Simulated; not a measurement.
The calculation used DFT PBE, scalar-relativistic, plane waves, PAW. Several structures of Zn4S3O were relaxed, and the powder pattern of one of them was computed from 10° to 70° in 2θ (λ = 1.5406 Å; lines under 1 % are left out).

Cu Kα1 powder pattern (kinematic, no thermal factors).
2θ (°) (relative intensity): 30.52 (8), 31.21 (23), 31.43 (22), 35.87 (100), 37.22 (37), 39.85 (8), 47.94 (2), 48.87 (2), 51.33 (17), 51.92 (16), 52.65 (51), 54.83 (3), 55.66 (3), 60.90 (2), 61.44 (7), 61.83 (7), 62.21 (1), 63.39 (1), 63.52 (1), 65.09 (13), 65.60 (12), 68.14 (2), 69.37 (2)

**Question.** Which structure gives it?
A. Space group I4/mmm (No. 139), tetragonal, a = 4.901 Å, c = 10.064 Å. Around Zn on a site of symmetry mmm lie 2 O at 2.45 Å and 4 S at 2.45–2.52 Å; S on a site of symmetry -4m2 has 6 Zn at 2.50–2.52 Å; O has 2 Zn at 2.05 Å and 4 Zn at 2.45 Å; 2 more sites not described.
B. Space group Cmmm (No. 65), orthorhombic, a = 7.039 Å, b = 9.656 Å, c = 3.557 Å. Around Zn on a site of symmetry m2m lie 1 O at 2.13 Å, 4 S at 2.52 Å and 1 S at 2.70 Å; around S on a site of symmetry 2/m lie 6 Zn at 2.41–2.52 Å; O is surrounded by 2 Zn at 2.13 Å and 4 Zn at 2.51 Å; 2 more sites not described.
C. Space group P-4m2 (No. 115), tetragonal, a = 3.732 Å, c = 10.270 Å. Zn on its first site is surrounded by 2 O at 2.09 Å and 2 S at 2.33 Å; S on a site of symmetry 2mm has 4 Zn at 2.33 Å; O is surrounded by 4 Zn at 2.09 Å; 2 more sites not described.

**Answer.** B. Its strongest line, at 2θ = 35.87°, has d = λ/(2 sin θ) = 2.502 Å and is the (2 0 1) reflection of the conventional Cmmm cell with a = 7.039 Å, b = 9.656 Å, c = 3.557 Å. The others have their strongest lines at 36.6° (A); 29.6° (C).

The cells needn't be stable.
